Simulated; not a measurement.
## Zn2Pb3 under compression: one row to predict

It was reached by relaxing an invented guess, and it needn't be the stable form of this composition.

Computed with DFT PBE, scalar-relativistic, plane waves, PAW. Cutoff 420 eV, Γ-centred 6×6×6 mesh (5-atom cell), Gaussian smearing of 0.10 eV, no spin polarisation.

```yaml
crystal:
  lattice:
    - [4.92478, 0.00000, 0.00000]
    - [-2.46239, 4.26498, 0.00000]
    - [0.00000, 0.00000, 6.55663]
  atoms:
    - { symbol: Zn, position: [0.33333, 0.66667, 0.18854] }
    - { symbol: Zn, position: [0.66667, 0.33333, 0.81146] }
    - { symbol: Pb, position: [0.00000, 0.00000, 0.00000] }
    - { symbol: Pb, position: [0.33333, 0.66667, 0.66360] }
    - { symbol: Pb, position: [0.66667, 0.33333, 0.33640] }
```

The cell was set to several volumes, with shape and atoms relaxed at each where symmetry leaves them free. Pressure is positive in compression, and energies count from the lowest row. No row has a gap on its mesh.

| row | V (Å³/atom) | P (GPa) | ΔE (meV/atom) |
| --- | --- | --- | --- |
| 1 | 24.238 | 6.66 | 59.6 |
| 2 | 25.064 | 4.51 | 31.2 |
| 3 | 25.891 | ? | ? |
| 4 | 26.717 | 1.23 | 2.9 |
| 5 | 27.543 | -0.01 | 0.0 |
| 6 | 28.369 | -1.02 | 3.1 |
| 7 | 29.196 | -1.83 | 9.5 |
| 8 | 30.298 | -2.75 | 25.5 |

**Question.** Find B = −V·ΔP/ΔV from rows 4 and 6 and from rows 1 and 2, and from the two its slope B′ and its value B0 at zero pressure.

**Answer.** Rows 4 and 6 give −(26.717 + 28.369)/2 × (-1.02 − (1.23))/(28.369 − 26.717) = 37.5 GPa at a mean pressure of 0.10 GPa. Rows 1 and 2 give −(24.238 + 25.064)/2 × (4.51 − (6.66))/(25.064 − 24.238) = 64.2 GPa at a mean pressure of 5.58 GPa. So B′ = (64.2 − 37.5)/(5.58 − (0.10)) = 4.87 and B0 = 37.5 − 4.87 × (0.10) = 37.0 GPa. A third-order Birch–Murnaghan fit to all the energies gives B0 = 36.3 GPa and B′ = 5.7.

**Question.** Estimate the pressure and energy of row 3.

**Answer.** From row 5, V0 = 27.543 × (1 + (-0.01)/37.0) = 27.536 Å³/atom. Murnaghan's form P = (B0/B′)·[(V0/V)^B′ − 1] gives (37.0/4.87) × [(27.536/25.891)^4.87 − 1] = 2.66 GPa; the computed pressure is 2.73 GPa, so the estimate is off by -0.07 GPa. The work of compression from row 4, with the mean of the two pressures, gives ΔE = 2.9 + (2.66 + 1.23)/2 × (26.717 − 25.891)/160.2 × 1000 = 12.9 meV/atom (1 eV/Å³ = 160.2 GPa); the computed value is 12.8 meV/atom.

These runs have no spin–orbit coupling, which can matter for Pb. All volumes keep the k mesh of the relaxed cell. A later test with randomly moved atoms ended 1 meV/atom lower, in P-3m1 at a loose tolerance, which is no clear verdict on its stability.

Wall-clock times with 5 atoms in the input, where recorded: PBE cell relaxation (2 runs), 16 to 37 s each; PBE fixed-volume relaxation (7 runs), 36 s to 2.2 min each. They ran on one thread of Intel Xeon Platinum 8375C (Ice Lake). Launch command: `dft run input.yaml --threads 1 --pin off --max-ram 2560MiB --backend cpu --events-out ev --progress --plain --runs-dir out`. The times give a sense of scale, and aren't a controlled comparison. The hosts were shared with other jobs. The program was a development build.
